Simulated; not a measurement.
Method: DFT PBE, scalar-relativistic, plane waves, PAW. All cells share a 420 eV cutoff and Γ-centred k meshes spaced at most about 0.3 Å⁻¹ (about 0.25 or finer for metals, 2π included). No spin polarisation.

The zero of energy is the elements' standard structures at the same level (N₂ as a molecule); no fitted shifts are applied.

Temperature and zero-point effects are left out. Larger cells and other orderings weren't all tried, so the list isn't exhaustive. Kohn–Sham gaps at this level usually fall short of measured ones.

A search for InGaN2 gave 9 distinct relaxed structures, 1 of them from databases. Coordination counts N atoms around Ga and In (those within 1.25 times the shortest such distance or 1.15 times the sum of covalent radii). Cells relaxed within their symmetry can be saddle points.

Problem. What is the best candidate for InGaN2?

Solution. The one with the chalcopyrite type, space group I-42d (No. 122), reached from: a relaxed cell, shaken at random and relaxed again. It has a = 4.818 Å, c = 9.477 Å, 13.7 Å³/atom, a gap of 0.32 eV on the mesh. Around In lie 4 N at 2.18 Å; Ga has 4 N at 1.98 Å; around N lie 2 Ga at 1.98 Å and 2 In at 2.18 Å. Its energy over the elements is −0.133 eV/atom. It lies below the elements, which doesn't yet make it stable against other compounds or structures. It is an invented cell; the lowest one relaxed from a database has In and Ga ordered on wurtzite sites, space group P3m1 (No. 156) and lies 45 meV/atom higher.

```yaml
crystal:
  lattice:
    - [-2.40899, 2.40899, 4.73854]
    - [2.40899, -2.40899, 4.73854]
    - [2.40899, 2.40899, -4.73854]
  atoms:
    - { symbol: In, position: [0.50000, 0.50000, 0.00000] }
    - { symbol: In, position: [0.25000, 0.75000, 0.50000] }
    - { symbol: Ga, position: [0.00000, 0.00000, 0.00000] }
    - { symbol: Ga, position: [0.75000, 0.25000, 0.50000] }
    - { symbol: N, position: [0.87500, 0.33943, 0.96443] }
    - { symbol: N, position: [0.37500, 0.91057, 0.03557] }
    - { symbol: N, position: [0.66057, 0.62500, 0.53557] }
    - { symbol: N, position: [0.08943, 0.12500, 0.46443] }
```

Problem. How much higher is the P-3m1 structure with 11.7 Å³/atom and coordination In 6, Ga 6 (reached from: ScAgSe2 type (P-3m1))?

Solution. 0.52 eV/atom. It has no gap on its mesh.

Problem. How much higher is the P4/mmm structure with 11.6 Å³/atom and coordination In 6, Ga 6 (reached from: In and Ga ordered on rock salt sites)?

Solution. 0.43 eV/atom. It has no gap on its mesh.

Some types were kept out of the candidates beforehand, so the set may lack a known form.
